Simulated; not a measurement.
Screened interactions on the Eu 4f shell in KEuS2 (constrained RPA)

```
K Eu S
1.0
     2.05887    1.18869    7.20449
    -2.05887    1.18869    7.20449
     0.00000   -2.37738    7.20449
K Eu S
1 1 2
Direct
  0.50000 0.50000 0.50000
  0.00000 0.00000 0.00000
  0.26414 0.26414 0.26414
  0.73586 0.73586 0.73586
```

Static constrained RPA on plane waves and PAW, scalar-relativistic, on a state without spin or U. Transitions among the bands of the window are left out of the screening, since a model of those bands treats them itself; v1 is the nominal top filled band and c1 the next. U, U′ and J are Kanamori averages: repulsion in one orbital, between two orbitals, and their exchange. ± is the run's own bound on what its cutoffs leave out. F0 and J̄ are the shell's Slater averages, which DFT+U uses. Model «f» holds the Eu 4f shell alone, «f and p» the ligands' p shells too.

Q: How large are U and J on the Eu 4f shell, bare and screened?

A: 
```csv
functional,cutoff (eV),model,window,screening to,empty bands,k and q mesh,U (eV),U′ (eV),J (eV),F0 (eV),J̄ (eV),bare U (eV),bare J (eV)
PBE,420,f,v3 to c4,120 eV,252,4×4×4,4.61 ± 0.08,3.39,0.56,3.56,0.74,27.41,0.74
PBE,420,f and p,v9 to c4,120 eV,252,4×4×4,8.98 ± 0.12,7.62,0.64,–,–,29.00,0.78
LDA,420,f,v3 to c4,120 eV,252,4×4×4,4.36 ± 0.09,3.17,0.56,3.34,0.73,27.39,0.74
LDA,420,f and p,v9 to c4,120 eV,252,4×4×4,8.86 ± 0.12,7.50,0.64,–,–,28.95,0.78
```

Screening cuts U from 27.4 to 4.6 eV, but J only from 0.74 to 0.56 eV (PBE, f model): exchange comes from the aspherical part of the shell's charge, which the surroundings hardly screen. With PBE the f and p model gives 4.4 eV more than the f model: transitions between the ligands' p bands and the f bands then belong to the model and no longer screen, and the orbitals come out more compact, with a bare U 1.6 eV higher. A U from one model can't be used in the other. Going from PBE to LDA changes U by -0.25 eV in the f model and -0.12 eV in the f and p model.

Caveats: coarse k-point mesh; it rests on a state without spin or U, which isn't the ground state of the open shell; the cell was built on a prototype listed for this compound, which may not be its ambient form.

Cost: of two of the runs behind this (LDA single point; inputs of 4 atoms), the shorter took 3.3 min of wall time and the longer 4 min, on 4 threads of AMD EPYC 9R45 (Zen 5). Launch command: `dft run input.yaml --threads 4 --pin off --max-ram 6144MiB --backend cpu --events-out ev --progress --plain --runs-dir out`. The hosts were shared, and the program was a development build.
